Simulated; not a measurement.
Computed with an electronic-structure code, DFT PBE, scalar-relativistic, plane waves, PAW. Cutoff 420 eV, Γ-centred meshes of about 0.25 Å⁻¹ or finer for metals and 0.3 Å⁻¹ for insulators (2π included), Gaussian smearing. No spin polarisation.

Temperature and zero-point effects are left out.

Compare these two cells of Si5As3, each relaxed at this level.

A. Space group P-43m (No. 215), cubic, a = 5.623 Å. Around Si on a site of symmetry -43m lie 4 Si at 2.36 Å; Si on a site of symmetry 3m is surrounded by 1 Si at 2.36 Å and 3 As at 2.46 Å; around As lie 4 Si at 2.46 Å.

B. Space group P-31m (No. 162), trigonal, a = 6.709 Å, c = 9.141 Å. Si on a site of symmetry m is surrounded by 3 Si at 2.35–2.38 Å and 1 As at 2.41 Å; Si on a site of symmetry 3 has 1 Si at 2.37 Å and 3 As at 2.41 Å; As is surrounded by 3 Si at 2.41 Å.

Task: Which would you expect to be lower, and how large is the difference?

Result: B is lower, by 278 meV/atom. A has Si and As ordered on diamond sites, space group P-43m (No. 215), 22.2 Å³/atom and no gap on its mesh; B has space group P-31m (No. 162), 22.3 Å³/atom and a gap of 0.49 eV. Counting As atoms around Si (those within 1.25 times the shortest such distance or 1.15 times the sum of covalent radii, 1.27 where that leaves under three; the shortest distance is added where it exceeds 1.18 times the sum of covalent radii; a slash parts the counts of unlike sites), A has Si 3/12 from 4.0 Å and B has Si 1/3. A holds Si–Si units of three or more atoms (shortest 2.36 Å); B holds Si–Si nets (shortest 2.35 Å). Both come from trial cells of a structure search, whose lowest cell (P-3m1, 24.5 Å³/atom) lies 22 meV/atom below the lower of the two.

Kohn–Sham gaps at this level usually fall short of measured ones. In P-43m an odd number of electrons in the primitive cell allows no gap without spin; a larger cell or a magnetic state could open one. With atoms moved at random, B came back. A had no clear such test and can be a saddle point. Some types were kept out of the candidates beforehand, so the set may lack a known form.

Run times: 3 of the runs behind this (PBE cell relaxation; inputs of 8 to 16 atoms) took 57 s to 6.4 min of wall time each, on one thread of Intel Xeon Platinum 8259CL (Skylake/Cascade Lake). Launch command: `dft run input.yaml --threads 1 --pin off --max-ram 2560MiB --backend cpu --events-out ev --progress --plain --runs-dir out`. The hosts were shared, and the program was a development build.
